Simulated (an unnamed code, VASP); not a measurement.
# Al26RuN27 (Ru_Al) in two plane-wave programs, part 2 of 2

One calculation is typed for both programs; each brings its own data sets. How far apart do they land? Of the first pair: The structure shown is the start of the unnamed-code relaxation below; VASP solves that cell, so the two are compared at the walk's first step.

VASP 6.6.1 and the unnamed code.

So far: Starting point; the unnamed code: relaxation, r2SCAN.

## Step 3: VASP: single point, r2SCAN, start cell, pair 1

Level of this step: r2SCAN, spin-polarised from a ferromagnetic start; plane waves and PAW (Al, N, Ru_pv) (VASP).

The same cell, functional and mesh now go to VASP, with its own data sets.

Lines of VASP's logs that name or quote its potential files are left out.

Input file INCAR:

```
SYSTEM = Al26RuN27
PREC = Accurate
ENCUT = 580
EDIFF = 1E-06
NELM = 200
ISMEAR = 0
SIGMA = 0.01
LREAL = Auto
ALGO = Normal
METAGGA = R2SCAN
LASPH = .TRUE.
NBANDS = 152
ISPIN = 2
MAGMOM = 0 0 0 0 0 0 0 0 0 -0 0 -0 0 0 0 -0 0 0 0 -0 0 0 0 -0 0 -0 0 -0 0 -0 0 0.01 0 0.01 0.02 -0 0 0.01 0 0.01 0.02 0.01 0.02 0.1 0 0 -0 0 -0 0 -0 0 0.01 0.37
LMAXMIX = 4
LORBIT = 11
LWAVE = .FALSE.
LCHARG = .FALSE.
ISIF = 2
ISYM = 0
NUPDOWN = 1
GGA_COMPAT = .FALSE.
LMIXTAU = .TRUE.
NCORE = 2
```

Input file POSCAR:

```
Al26RuN27
1.0
    0.0000000000      6.5541898631      6.5541898631
    6.5541898631      0.0000000000      6.5541898631
    6.5541898631      6.5541898631      0.0000000000
Al N Ru
26 27 1
Direct
    0.9974830604      0.0046953934      0.0026150448
    0.0026850000      0.9959528179      0.3299107968
    0.0040483264      0.9939941471      0.6690278420
    0.9992799263      0.3306679460      0.0064278730
    0.9954876193      0.3391030847      0.3340750033
    0.9954352863      0.3366924130      0.6708296665
    0.0022761776      0.6689546064      0.0020402979
    0.9955959469      0.6714990093      0.3358903306
    0.0012536256      0.6656695322      0.6612659368
    0.3379174309      0.0028952472      0.9956156290
    0.3379554218      0.9957080889      0.3361979201
    0.3326089182      0.0056071003      0.6669004242
    0.3350813061      0.3320142604      0.9946227527
    0.3282911458      0.3312304870      0.3357170827
    0.3375194412      0.3349258331      0.6605030660
    0.3272737813      0.6665663631      0.0041973914
    0.3308115183      0.6617834684      0.3365000932
    0.6624842415      0.0017369805      0.0053879275
    0.6710866777      0.0009828064      0.3340305279
    0.6718382580      0.9949739784      0.6683516333
    0.6690246379      0.3267719649      0.0027145231
    0.6687751029      0.3268280359      0.3345920771
    0.6729901929      0.3307280603      0.6633058533
    0.6633710025      0.6710099329      0.9957395955
    0.6641147252      0.6725568060      0.3340537955
    0.6716328169      0.6640707839      0.6620183563
    0.0812272777      0.0863952696      0.0781687761
    0.0832752806      0.0859517365      0.4202885570
    0.0841100138      0.0771183030      0.7541647562
    0.0883788862      0.4149045201      0.0782099711
    0.0807582647      0.4120880012      0.4218269623
    0.0866488478      0.4146048645      0.7539648840
    0.0897522062      0.7464487759      0.0815305951
    0.0767670773      0.7526463382      0.4190708627
    0.0878795110      0.7470964532      0.7454538398
    0.4210457063      0.0775457395      0.0825321682
    0.4230007915      0.0829573923      0.4133840424
    0.4215176182      0.0833093809      0.7441942638
    0.4226973215      0.4156659415      0.0787963899
    0.4158852668      0.4160215155      0.4226786312
    0.4194085856      0.4139029471      0.7546498657
    0.4107911971      0.7518290747      0.0878206936
    0.4179021446      0.7543522698      0.4105473073
    0.4127137078      0.7463274794      0.7538823414
    0.7470361101      0.0801219542      0.0895858241
    0.7530252561      0.0815624068      0.4112896569
    0.7463556293      0.0843479532      0.7468188445
    0.7449572872      0.4147399689      0.0852736206
    0.7532378682      0.4113882961      0.4147061737
    0.7487579094      0.4153278371      0.7462144982
    0.7517667481      0.7550974420      0.0815644666
    0.7562150477      0.7463267165      0.4165892440
    0.7498260811      0.7438477679      0.7535549936
    0.3374952582      0.6680534271      0.6604602690
```

Input file KPOINTS:

```
Points of the shifted mesh
1
Reciprocal
 0.2500000000  0.2500000000  0.2500000000 1
```

Potentials, in the order of the species: Al, N and Ru_pv (PBE family, release 64).

On the command line:

```bash
$ mpirun -np 8 vasp_std
```

Numbers of over 12 decimals in the logs are rounded to 6 here.

Output:

```text
[banner, memory and clock lines left out]
running    8 mpi-ranks, on    1 nodes
[...]
|                                                                             |
|               ----> ADVICE to this user running VASP <----                  |
|                                                                             |
|     You enforced a specific xc type in the INCAR file but a different       |
|     [... a line on the potential file left out ...]
|     I HOPE YOU KNOW WHAT YOU ARE DOING!                                     |
|                                                                             |

 LDA part: xc-table for (None), standard interpolation
 POSCAR, INCAR and KPOINTS ok, starting setup
[...]
entering main loop
       N       E                     dE             d eps       ncg     rms          rms(c)
DAV:   1     0.100022347136E+04    0.10002E+04   -0.11886E+05   640   0.153E+03
DAV:   2    -0.524757069615E+03   -0.15250E+04   -0.14500E+04   744   0.312E+02
DAV:   3    -0.647368290737E+03   -0.12261E+03   -0.12111E+03   736   0.951E+01
DAV:   4    -0.649571103553E+03   -0.22028E+01   -0.21895E+01   696   0.131E+01
[...]
DAV:  17    -0.525428962665E+03   -0.47492E-05   -0.14557E-05   720   0.131E-02    0.108E-02
DAV:  18    -0.525428960972E+03    0.16932E-05   -0.41531E-06   592   0.702E-03    0.623E-03
DAV:  19    -0.525428961434E+03   -0.46273E-06   -0.12905E-06   424   0.406E-03
   1 F= -.52542896E+03 E0= -.52542896E+03  d E =-.106895E-13  mag=     1.0000
```

OUTCAR, selected parts (step 3):

```text
  FREE ENERGIE OF THE ION-ELECTRON SYSTEM (eV)
  ---------------------------------------------------
  free  energy   TOTEN  =      -525.4289614344 eV

  energy  without entropy=     -525.4289614344  energy(sigma->0) =     -525.42896143

 magnetization (x)
# of ion       s       p       d       tot
------------------------------------------
    1        0.000   0.000   0.000   0.000
    2        0.000   0.000   0.000   0.001
    3        0.000   0.001   0.000   0.001
    4        0.000   0.000   0.000   0.001
    5        0.001   0.000   0.000   0.001
    6       -0.000   0.000   0.000   0.000
    7        0.000   0.000   0.000   0.001
    8       -0.000   0.001   0.000   0.001
    9        0.002   0.004   0.000   0.006
   10       -0.000  -0.000   0.000  -0.000
   11        0.000   0.001   0.000   0.001
   12       -0.001  -0.000   0.000  -0.001
   13        0.000   0.001   0.000   0.001
[...]
--------------------------------------------------
tot          0.029   0.194   0.367   0.590
```

The magnetic state follows from one typed start and may not be the lowest.

## Step 4: Differences

Known differences besides the potentials themselves: VASP starts from the moments at which the unnamed code ended; VASP keeps PBE cores, the unnamed code makes them for the functional; fixed occupations in the unnamed code, narrow Gaussian smearing in VASP; the data sets hold 229 valence electrons in the unnamed code (on its PAW soft_1 files) and 227 in VASP; the cutoff is 500 eV in the unnamed code and 580 eV in VASP (PREC = Accurate, projectors in real space). Total energies have different zeros and are not compared.

Forces on 7 of the 54 atoms, those with the largest forces and the largest differences (eV/Å; atoms numbered as in POSCAR):

| atom | unnamed code x, y, z | VASP x, y, z |
| --- | --- | --- |
| Al8 | -1.700, 0.542, 0.090 | -1.713, 0.548, 0.093 |
| Al11 | 0.823, -1.526, 0.469 | 0.821, -1.539, 0.474 |
| N33 | 1.817, -0.554, -0.719 | 1.830, -0.559, -0.722 |
| N35 | 1.839, -1.968, -2.292 | 1.880, -2.012, -2.335 |
| N41 | -2.453, 0.575, -0.796 | -2.495, 0.612, -0.825 |
| N43 | -2.173, -1.647, 0.802 | -2.217, -1.699, 0.836 |
| N44 | 2.150, 2.516, 3.262 | 2.162, 2.535, 3.273 |

The forces differ by 12 meV/Å r.m.s., which is 1.4 % of the r.m.s. force of 0.894 eV/Å (both taken over all components). Moments aren't recorded for both runs of this pair, so they may hold unlike magnetic states.

## Step 5: unnamed code: relaxation, r2SCAN

This run makes the geometry at which the two programs are then compared.

The structure compared here is the end of the unnamed-code relaxation.

This is the run of step 2 again, met here at its other cell.

## Step 6: VASP: single point, r2SCAN, relaxed atoms in a fixed cell, pair 2

The same cell, functional and mesh now go to VASP, with its own data sets.

INCAR is that of step 3.

Input file POSCAR:

```
Al26RuN27
1.0
    0.0000000000      6.5541898600      6.5541898600
    6.5541898600      0.0000000000      6.5541898600
    6.5541898600      6.5541898600      0.0000000000
Al N Ru
26 27 1
Direct
    0.0010359520      0.9992724486      0.0000589720
    0.0006747452      0.9992398588      0.3332918388
    0.9985806263      0.0041319340      0.6666093725
    0.0006801448      0.3325119247      0.0000257286
    0.0009955336      0.3328235685      0.3336191568
    0.0007946808      0.3325990069      0.6670768441
    0.9985668092      0.6658568641      0.0049017069
    0.0007946559      0.6662892486      0.3333857287
    0.0007318062      0.6642156009      0.6649650031
    0.3342240383      0.9984451199      0.9992136573
    0.3339827755      0.0040982640      0.3312700283
    0.3348687426      0.9983249800      0.6674359959
    0.3340013093      0.3304520021      0.0048850556
    0.3344790675      0.3326095528      0.3334012897
    0.3323662229      0.3326228698      0.6649579357
    0.3348662731      0.6666687065      0.9991290030
    0.3323492651      0.6641966472      0.3334207987
    0.6675130904      0.9993656955      0.0001387115
    0.6674782127      0.9992673456      0.3336288047
    0.6665818851      0.9984448334      0.6668393181
    0.6674750833      0.3328345111      0.0000506489
    0.6674320512      0.3325013017      0.3332856555
    0.6722533768      0.3304812757      0.6665949043
    0.6665887960      0.6660604540      0.9992125195
    0.6722516148      0.6658116054      0.3312767440
    0.6665524947      0.6666433716      0.6674305508
    0.0842545200      0.0830164451      0.0837968852
    0.0846836961      0.0827724381      0.4173307495
    0.0842381316      0.0833962000      0.7501959307
    0.0847043529      0.4165530322      0.0835526632
    0.0844372728      0.4162378259      0.4170357970
    0.0832496218      0.4150975245      0.7511840158
    0.0842437723      0.7494037041      0.0841821246
    0.0832318617      0.7504071264      0.4158774938
    0.0664519848      0.7553972291      0.7561454205
    0.4177764130      0.0823802751      0.0831794655
    0.4176169192      0.0834214078      0.4168253715
    0.4171479195      0.0833179255      0.7497696887
    0.4176036425      0.4160433246      0.0842037514
    0.4185964326      0.4150795536      0.4158644427
    0.4235372247      0.3983433192      0.7561468417
    0.4171613943      0.7490062659      0.0841015016
    0.4235485828      0.7553902242      0.3991180408
    0.4225145850      0.7542659640      0.7550791298
    0.7509986287      0.0827911702      0.0835753072
    0.7511952001      0.0830136746      0.4168589507
    0.7505164189      0.0824127039      0.7503956997
    0.7511958210      0.4160756026      0.0837912367
    0.7509640683      0.4165169725      0.4173126026
    0.7516204159      0.4160260676      0.7501961625
    0.7505062448      0.7496291940      0.0831839220
    0.7516243430      0.7494086353      0.4168228089
    0.7514516828      0.7489964687      0.7497729065
    0.3255641924      0.6574297612      0.6581489984
```

KPOINTS is that of step 3.

On the command line:

```bash
$ mpirun -np 8 vasp_std
```

Output:

```text
[banner, memory and clock lines left out]
running    8 mpi-ranks, on    1 nodes
[...]
[... a notice as in an earlier step ...]

 LDA part: xc-table for (None), standard interpolation
 POSCAR, INCAR and KPOINTS ok, starting setup
[...]
entering main loop
       N       E                     dE             d eps       ncg     rms          rms(c)
DAV:   1     0.994769879058E+03    0.99477E+03   -0.11884E+05   640   0.153E+03
DAV:   2    -0.526889799042E+03   -0.15217E+04   -0.14459E+04   736   0.312E+02
DAV:   3    -0.650037418566E+03   -0.12315E+03   -0.12178E+03   736   0.949E+01
DAV:   4    -0.652188938695E+03   -0.21515E+01   -0.21381E+01   704   0.131E+01
[...]
DAV:  17    -0.527793000008E+03   -0.15900E-05   -0.73446E-06   760   0.999E-03    0.689E-03
DAV:  18    -0.527792996912E+03    0.30960E-05   -0.31270E-06   568   0.627E-03    0.353E-03
DAV:  19    -0.527792996598E+03    0.31372E-06   -0.92119E-07   416   0.337E-03
   1 F= -.52779300E+03 E0= -.52779300E+03  d E =-.926228E-41  mag=     1.0000
```

Hardware: 8 MPI ranks of Intel Xeon Platinum 8488C (Sapphire Rapids), shared host.

Parts of OUTCAR (step 6):

```text
  FREE ENERGIE OF THE ION-ELECTRON SYSTEM (eV)
  ---------------------------------------------------
  free  energy   TOTEN  =      -527.7929965979 eV

  energy  without entropy=     -527.7929965979  energy(sigma->0) =     -527.79299660

 magnetization (x)
# of ion       s       p       d       tot
------------------------------------------
    1        0.000  -0.000   0.000   0.000
    2        0.000   0.000   0.000   0.000
    3        0.001   0.001   0.000   0.001
    4        0.000   0.000   0.000   0.000
    5        0.000  -0.000   0.000   0.000
    6        0.000   0.000   0.000   0.001
    7        0.001   0.001   0.000   0.001
    8        0.000   0.000   0.000   0.001
    9       -0.000   0.001   0.000   0.001
   10       -0.000  -0.000   0.000  -0.000
   11        0.001   0.001   0.000   0.001
   12       -0.001  -0.000   0.000  -0.001
   13        0.001   0.001   0.000   0.001
[...]
--------------------------------------------------
tot          0.041   0.198   0.483   0.722
```

The run ends at a pressure of 1.87 GPa, with forces up to 0.044 eV/Å.

## Step 7: Side by side

What differs besides the data sets and the points named for the pairs above, as far as they apply: the data sets hold 229 valence electrons in the unnamed code (on its PAW soft_1 files) and 227 in VASP; site moments are counted in spheres of each program's own size. Total energies have different zeros and are not compared.

The two programs side by side:

| quantity | unnamed code | VASP | difference |
| --- | --- | --- | --- |
| total moment, fixed by the input (μB) | 1.00 | 1.00 | 0.00 |
| moment on Ru54 (μB) | 0.37 | 0.53 | -0.16 |
| moment on N44 (μB) | 0.10 | 0.10 | 0.00 |

The largest component of a force difference here is 26 meV/Å.

## Step 8: Outcome

```yaml
r_m_s_force_difference_single_point_r2scan_start_cell_pair_1: 1.4 % of the r.m.s. force
difference_in_moment_on_ru54_single_point_r2scan_relaxed_atoms_in_a_fixed_cell_pair_2: -0.16 μB
r_m_s_force_difference_single_point_r2scan_relaxed_atoms_in_a_fixed_cell_pair_2: 7.6 meV/Å
```

**Reading.** The r.m.s. force difference is 7.6 meV/Å (single point, r2SCAN, relaxed atoms in a fixed cell, pair 2), within the 12 meV/Å picked in this series as the mark of a large difference. The data sets hold unlike numbers of valence electrons (229 in the unnamed code and 227 in VASP), so part of the differences may come from the potentials. Such differences can come from data sets, numerical settings and the points named under the comparisons, not from the functional's error against experiment.

[Lines on the potential files, build, host, timing and source positions are cut from VASP's logs without a mark.]

[Logs are printed without paths, hosts, clocks, repeated set-up lines and the standing remarks that a program may print on its own settings, such as how far it seeks lower states.]

[Hosts, paths, dates, database ids (printed as entryN), source tags and the programs' standing remarks are cut or masked in the printed files.]

[VASP runs that did not converge can be left out without a line of their own.]
